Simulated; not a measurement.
**Notes on CsLuSe$_{2}$**

```
Se Lu Cs
1.0
     2.11033    3.65521    0.00000
    -2.11033    3.65521    0.00000
     0.00000   -2.43680    7.70306
Se Lu Cs
2 1 1
Direct
  0.23382 0.23382 0.70146
  0.76618 0.76618 0.29854
  0.50000 0.50000 0.50000
  0.00000 0.00000 0.00000
```

The numbers come from plane-wave PAW DFT: PBEsol, no spin polarisation, 420 eV, 7×7×7 Γ-centred k points, fermi-dirac occupations (width 0.0238 eV). Nothing was relaxed.

What is the band gap?

The gap is 1.60 eV, indirect (the least direct gap found is 2.26 eV).

Is the cell too large or too small?

The pressure is -0.3 GPa (compression positive), so with the atoms held at these fractions the cell is close to zero pressure; the forces are large, so a full relaxation may end otherwise. The principal stresses -1.6, -1.6, 2.5 GPa differ, so its shape would change too.

Which element gives electrons and which takes them?

Bader charges in e: Cs +0.71, Lu +1.83, Se -1.27. In the mean Lu gives up most and Se takes most.

Where is the largest force?

The largest is on Se2 (and as large on other atoms): 0.98 eV/Å, components (0.00, 0.00, 0.98). It makes 58° with the line to a nearest neighbour, Lu3 at 2.89 Å.

Origin: a known structure type with other elements, at an estimated volume, so it need not be a known compound.

Run time: the run behind this (4 atoms in its input) took 47 s on one thread (processor not recorded). The program was a development build.
